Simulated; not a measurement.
**Li2O with Cl replacing O — gradients around a point defect**

Defect: Cl replacing O, cell charge +1, 24 atoms; a supercell of Li2O (antifluorite type, Fm-3m) built from a refined structure from the COD, with the ions relaxed around the defect (PBE).

Space group Fm-3m (No. 225); a = 9.2200 Å.

```csv
site,Wyckoff,site symmetry,x,y,z
Li1,32f,.3m,0.1393,0.1393,0.1393
Li4,32f,.3m,0.6209,0.3791,0.3791
Cl,4a,m-3m,0.0000,0.0000,0.0000
O18,24d,m.mm,0.2500,0.2500,0.0000
O24,4b,m-3m,0.5000,0.5000,0.5000
```

One atom of each set is listed; the run and its k-mesh use a cell of 24 atoms with edges of 6.52, 6.52, 6.52 Å.

Method: Kohn–Sham DFT, r2SCAN, plane waves and PAW, scalar-relativistic, 500 eV cutoff, Γ-centred 4×4×4 k-points, Fermi–Dirac smearing 0.01 eV, cell charge +1.

Conventions: |V_zz| ≥ |V_yy| ≥ |V_xx|, η = (V_xx − V_yy)/V_zz, C_Q = eQV_zz/h.

Moments used: Q(35Cl) = -81.12 mb; Q(7Li) = -40.10 mb; Q(17O) = -25.58 mb.

Question: What gradients do the nuclei at and around the defect feel?

Answer: The run is not spin-polarised.

```tsv
site	atoms alike	distance (Å)	V_zz (10²¹ V/m²)	η	C_Q (MHz)
Cl	1	0.00	0.00	–	0
Li1	8	2.22	0.35	0.00	-0.338
O18	6	3.26	-1.27	0.43	0.789
Li4	8	3.83	-0.012	0.00	0.012
O24	1	4.61	0.00	–	0
```

In the pure host every site is cubic and has no gradient, so all of these come from the defect and its images; values under about 0.05 can also be noise of the relaxation.

The impurity has 8 Li at 2.22 Å.

The defect repeats with the cell of 24 atoms, so it feels its images. O18, Li4 and O24 lie about as near to a second image as to the first, so V_zz and η there (zeros too) aren't those beside a lone defect. The relaxation keeps the site symmetry m-3m of the start, so the impurity can't leave its site; a start off the site could end lower. A uniform background compensates the cell's charge. With these PAW files V_zz is typically within 2 to 3 % of all-electron values, but misses above 10 % occur on Li. The cell keeps the host's lattice, and with the defect in it the r2SCAN pressure is 13 GPa (in a charged cell this depends on the convention for the mean potential).

The run took 16 s of wall time (16 s of CPU time) and 1 GiB at its peak, on 1 thread of Intel Xeon 6975P-C (Granite Rapids) (x86_64; 16 cores open to the job, memory cap 3.0 GiB, no GPU), a shared host with a load of 0.9 a core.
